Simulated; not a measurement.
**Phonon dispersion of CdO**

Level of theory: DFT PBE, scalar-relativistic, plane waves, PAW. Cutoff 420 eV, 12×12×8 k-points (Γ-centred), Fermi-Dirac smearing of 0.15 eV. No spin polarisation. Phonons by linear response, acoustic sum rule imposed.

Equilibrium structure at this level:
```yaml
crystal:
  lattice:
    - [3.66972, 0.00000, 0.00000]
    - [-1.83486, 3.17807, 0.00000]
    - [0.00000, 0.00000, 5.79817]
  atoms:
    - { symbol: Cd, position: [0.33333, 0.66667, 0.99948] }
    - { symbol: Cd, position: [0.66667, 0.33333, 0.49948] }
    - { symbol: O, position: [0.33333, 0.66667, 0.38542] }
    - { symbol: O, position: [0.66667, 0.33333, 0.88542] }
```

It comes from a database structure that was distorted and then relaxed. In a metal, frequencies and elastic constants depend on the k mesh and the smearing, soft modes and shear constants most. Some empty bands missed the eigensolver's threshold. The q mesh is coarse, so values between its points are rough. A semilocal functional can close a gap that the real compound has. It needn't be the stable form of this composition.

Force constants from linear response on a 2×2×1 q mesh.

(1) Is the structure dynamically stable on the q mesh?

(2) Give the frequencies (cm⁻¹) at the zone-boundary points of high symmetry (interpolated where a point lies off the q mesh).

Results:

(1) Yes, on this mesh: no mode is imaginary.

(2)
```tsv
point	q	frequencies
M	0.500 0.000 0.000	49 74 80 101 150 166 335 352 377 383 430 438
K	0.333 0.333 0.000	82 82 95 126 147 147 356 356 400 407 407 425
A	0.000 0.000 0.500	40 40 40 40 119 119 334 334 334 334 358 358
L	0.500 0.000 0.500	67 67 95 95 156 156 358 358 368 368 433 433
H	0.333 0.333 0.500	91 91 112 112 143 143 358 358 404 404 413 413
```

Run time: the PBE phonon run behind this took 12 min (wall time) on one thread of Arm Neoverse V2, with a peak memory of 1.6 GiB. The command was `dft run input.yaml --threads 1 --pin off --max-ram 2560MiB --backend cpu --events-out ev --progress --plain --runs-dir out`. The host was shared, and the program was a development build.
